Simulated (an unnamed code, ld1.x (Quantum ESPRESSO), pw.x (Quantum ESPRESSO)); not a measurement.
## Equation-of-state test of one PAW potential (cerium (Ce))

- Element: Ce (Z = 58)
- Generator: ld1.x (Quantum ESPRESSO) 7.5
- Type: PAW
- Functional: PBEsol
- Relativity: scalar-relativistic
- Frozen core: [Kr] 4d10
- Valence charge: 12
- Reference configuration: 4f1 5s2 5p6 5d1 6s2 6p0
- Partial waves: 5s (bound): rcut 2.10, rcutus 2.70 bohr; 6s (bound): rcut 2.10, rcutus 2.70 bohr; 5p (bound): rcut 2.30, rcutus 2.95 bohr; 6p (bound, empty): rcut 2.30, rcutus 2.95 bohr; 5d (bound): rcut 2.50, rcutus 3.30 bohr; 5d channel at 0.25 Ry: rcut 2.50, rcutus 3.30 bohr; 4f (bound): rcut 1.30, rcutus 1.70 bohr; 4f channel at 0.15 Ry: rcut 1.30, rcutus 1.70 bohr
- Local potential: all-electron potential smoothed inside 3.25 bohr (lloc = -1)
- Core correction: Bessel-smoothed model core inside 0.80 bohr
- Augmentation charge: PSQ, inside the norm-conserving radii

Crystal test: diamond Ce in pw.x 7.5, no spin, 8³ k-points, Fermi–Dirac smearing 0.01 Ry, cutoffs 60/540 Ry. The lattice is a test structure that the element need not adopt, and mesh and smearing are coarse. Spin polarisation and strong correlation are left out, which matters for this element.

pw.x input:

```
&control
  calculation='scf', prefix='x', pseudo_dir='./', outdir='./tmp', tstress=.true., disk_io='low'
/
&system
  ibrav=0, nat=2, ntyp=1, ecutwfc=60, ecutrho=540, nbnd=21,
  occupations='smearing', smearing='fd', degauss=0.01
/
&electrons
  conv_thr=1e-09, mixing_beta=0.4, electron_maxstep=70
/
ATOMIC_SPECIES
Ce 1.0 Ce.UPF
CELL_PARAMETERS angstrom
  0.00000000 3.07376402 3.07376402
  3.07376402 0.00000000 3.07376402
  3.07376402 3.07376402 0.00000000
ATOMIC_POSITIONS crystal
Ce 0.0000 0.0000 0.0000
Ce 0.2500 0.2500 0.2500
K_POINTS automatic
8 8 8 0 0 0
```

```bash
pw.x < Ce.scf.in > Ce.scf.out
```

Q: How does the run end?

A: Failed: no self-consistency to 1e-9 Ry within 70 iterations. The largest radius (3.30 bohr) exceeds half the bond length (2.52 bohr), so the spheres overlap, which is one possible source of error among others. Atomic configuration tests: test run stopped at test 3 of 7 (negative rho). The log shows:

```
     kinetic-energy cutoff     =      60.0000  Ry
     charge density cutoff     =     540.0000  Ry
     scf convergence threshold =      1.0E-09
     Exchange-correlation= SLA  PW   PSX  PSC
     number of k points=    29  Fermi-Dirac smearing, width (Ry)=  0.0100
     iteration #  1     ecut=    60.00 Ry     beta= 0.40
     negative rho (up, down):  4.207E-03 0.000E+00
     total energy              =    -950.51439744 Ry
     estimated scf accuracy    <       0.31217124 Ry
     iteration #  2     ecut=    60.00 Ry     beta= 0.40
     negative rho (up, down):  5.945E-02 0.000E+00
     total energy              =    -950.52762768 Ry
     estimated scf accuracy    <       0.17715210 Ry
     iteration #  3     ecut=    60.00 Ry     beta= 0.40
     negative rho (up, down):  7.604E-02 0.000E+00
     total energy              =    -950.54251320 Ry
     estimated scf accuracy    <       0.00444499 Ry
     iteration #  4     ecut=    60.00 Ry     beta= 0.40
     negative rho (up, down):  5.266E-02 0.000E+00
     total energy              =    -950.55389864 Ry
     estimated scf accuracy    <       0.03148665 Ry
     [... 62 iterations left out ...]
     iteration # 67     ecut=    60.00 Ry     beta= 0.40
     negative rho (up, down):  2.196E-01 0.000E+00
     total energy              =    -950.57008626 Ry
     estimated scf accuracy    <       0.00571413 Ry
     iteration # 68     ecut=    60.00 Ry     beta= 0.40
     negative rho (up, down):  2.811E-01 0.000E+00
     total energy              =    -950.57073393 Ry
     estimated scf accuracy    <       0.00622416 Ry
     iteration # 69     ecut=    60.00 Ry     beta= 0.40
     negative rho (up, down):  3.030E-01 0.000E+00
     total energy              =    -950.57379531 Ry
     estimated scf accuracy    <       0.00565391 Ry
     iteration # 70     ecut=    60.00 Ry     beta= 0.40
     negative rho (up, down):  1.303E-01 0.000E+00
     total energy              =    -950.54654296 Ry
     estimated scf accuracy    <       0.00654782 Ry
     convergence NOT achieved after  70 iterations: stopping
```
